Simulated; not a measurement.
SnI₂ in the fluorite structure (r2SCAN geometry), in the program:

```cif
data_structure
_symmetry_space_group_name_H-M 'Fm-3m'
_symmetry_Int_Tables_number 225
_cell_length_a 7.8288
_cell_length_b 7.8288
_cell_length_c 7.8288
_cell_angle_alpha 90.000
_cell_angle_beta 90.000
_cell_angle_gamma 90.000
_cell_volume 479.83
loop_
_atom_site_label
_atom_site_type_symbol
_atom_site_symmetry_multiplicity
_atom_site_Wyckoff_symbol
_atom_site_fract_x
_atom_site_fract_y
_atom_site_fract_z
_atom_site_occupancy
Sn1 Sn 4 a 0.00000 0.00000 0.00000 1
I1 I 8 c 0.25000 0.75000 0.75000 1
```

G0W0@PBE with 451 empty bands, a screening cutoff of 140 eV and a 4×4×4 mesh (PAW, contour deformation) gives 2.099 eV over the mesh points, from a PBE gap of 1.444 eV; it sums over 475 bands with 459 plane waves in the screening and a wave cutoff of 420 eV. No extrapolation in bands, cutoff or mesh was made for G0W0. Values at 0 K without nuclear motion; spin polarisation is off, and the phase may be a hypothetical one.

Question: Another run gave a Kohn-Sham gap of 1.759 eV and a G0W0 gap of 2.280 eV, summing over 475 bands with 459 plane waves in the screening and a wave cutoff of 500 eV. What was changed?

Answer: Starting point r2SCAN, with them a wave cutoff of 500 eV. The Kohn-Sham gap has moved while bands and screening basis stay; the higher wave cutoff is that of a meta-GGA.

Question: Estimate the gap with starting point HSE06.

Answer: 2.395 eV (+0.296 eV), from a Kohn-Sham gap of 2.135 eV.

Question: Another run gave a Kohn-Sham gap of 1.442 eV and a G0W0 gap of 1.960 eV, summing over 465 bands with 459 plane waves in the screening and a wave cutoff of 980 eV. What was changed?

Answer: Potentials of the kind norm-conserving, with them a wave cutoff of 980 eV. The wave cutoff gives it away.

Question: Estimate the gap with empty bands 194, screening cutoff 80 eV.

Answer: 1.998 eV (-0.101 eV), from a Kohn-Sham gap of 1.444 eV.

No spin-orbit coupling is included; it can move band edges with weight on the heavy atoms by tenths of an eV.

Timing: 5 timed runs behind this (inputs of 3 atoms) took 31 s to 11 min of wall time each (median 3.3 min), on 2 threads of Arm Neoverse V2. Launch command: `dft run input.yaml --threads 2 --pin off --max-ram 3686MiB --backend cpu --events-out ev --progress --plain --runs-dir out`. The hosts were shared, and the program was a development build.
